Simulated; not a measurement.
**TiBrO (Pmmn): cell relaxations under several functionals in Python**

Program: an electronic-structure code through its Python package. The levels of theory stand in the script. These are calculated values, not measurements.

**1. The structure**

Symmetry: Pmmn, No. 59, orthorhombic system. Conventional cell: a = 3.487 Å, b = 3.787 Å, c = 8.529 Å, α = 90.00°, β = 90.00°, γ = 90.00°. Ti (site symmetry mm2) is surrounded by 4 O at 1.95 to 2.24 Å and 2 Br at 2.54 Å. Br (site symmetry mm2) has 2 Ti at 2.54 Å as nearest neighbours. O (site symmetry mm2) has 4 Ti at 1.95 to 2.24 Å as nearest neighbours.

No structure file is read: the coordinates are typed or built in the script.

**2. The code**

run_lattice.py

```python
# -*- coding: utf-8 -*-
"""How the lattice of TiBrO depends on the functional."""

import dft as az
import numpy as np

def edges_and_angles(cell):
    cell = np.asarray(cell)
    a, b, c = np.linalg.norm(cell, axis=1)
    cosines = cell[1] @ cell[2] / (b * c), cell[0] @ cell[2] / (a * c), cell[0] @ cell[1] / (a * b)
    return (a, b, c, *np.degrees(np.arccos(cosines)))


def main():
    lattice = az.Lattice.of(
        (3.487, 0.0, 0.0),
        (0.0, 3.787, 0.0),
        (0.0, 0.0, 8.529),
    )
    sites = [
        ("Ti", (0.0, 0.5, 0.1108)),
        ("Ti", (0.5, 0.0, 0.8892)),
        ("Br", (0.5, 0.5, 0.328)),
        ("Br", (0.0, 0.0, 0.672)),
        ("O", (0.5, 0.5, 0.945)),
        ("O", (0.0, 0.0, 0.055)),
    ]
    structure = az.Crystal(lattice=lattice)
    for symbol, position in sites:
        structure = structure.atom(symbol, position)

    model = (
        structure.calculation()
        .kpoints(7, 7, 3)
        .occupations("fermi_dirac", width=0.05)
        .basis(41 * az.Ry)
        .relax(cell=True)
    )

    levels = [("pbesol", "d3bj"), ("lda", "none"), ("blyp", "d3bj")]
    print("level            a       b       c    alpha   beta  gamma  V/atom  steps")
    for name, dispersion in levels:
        seen = []
        run = model.functional(name, dispersion=dispersion).session().plan()
        result = run.execute(on_event=lambda e: seen.append(e) if e["event"] == "relax_step" else None)
        cell = result.lattice.cell_ang
        label = name if dispersion == "none" else f"{name}+{dispersion}"
        print("{:13s} {:7.4f} {:7.4f} {:7.4f} {:6.2f} {:6.2f} {:6.2f}".format(label, *edges_and_angles(cell)), f"{abs(np.linalg.det(cell)) / len(result.lattice.sites):7.3f} {len(seen):5d}")


if __name__ == "__main__":
    main()
```

**3. The input behind the calls**

The package turns the script's settings into the engine's input (first run):

```yaml
crystal:
  lattice:
    - [3.487, 0.0, 0.0]
    - [0.0, 3.787, 0.0]
    - [0.0, 0.0, 8.529]
  atoms:
    - { symbol: Ti, position: [0.0, 0.5, 0.1108] }
    - { symbol: Ti, position: [0.5, 0.0, 0.8892] }
    - { symbol: Br, position: [0.5, 0.5, 0.328] }
    - { symbol: Br, position: [0.0, 0.0, 0.672] }
    - { symbol: O, position: [0.5, 0.5, 0.945] }
    - { symbol: O, position: [0.0, 0.0, 0.055] }
basis:
  ecutwfc: 557.833418042754
kpoints:
  mp_grid:
    grid: [7, 7, 3]
hamiltonian:
  xc: pbesol
  dispersion: d3bj
scf:
  occupations:
    method: fermi_dirac
    width: 0.05
relax:
  cell: {}
```

**4. Launch**

Started as:

```bash
> python run_lattice.py
```

What time and memory should one allow on 1 thread of Arm Neoverse V2, shared host?

About 6.2 min, with a peak of 0.58 GiB.
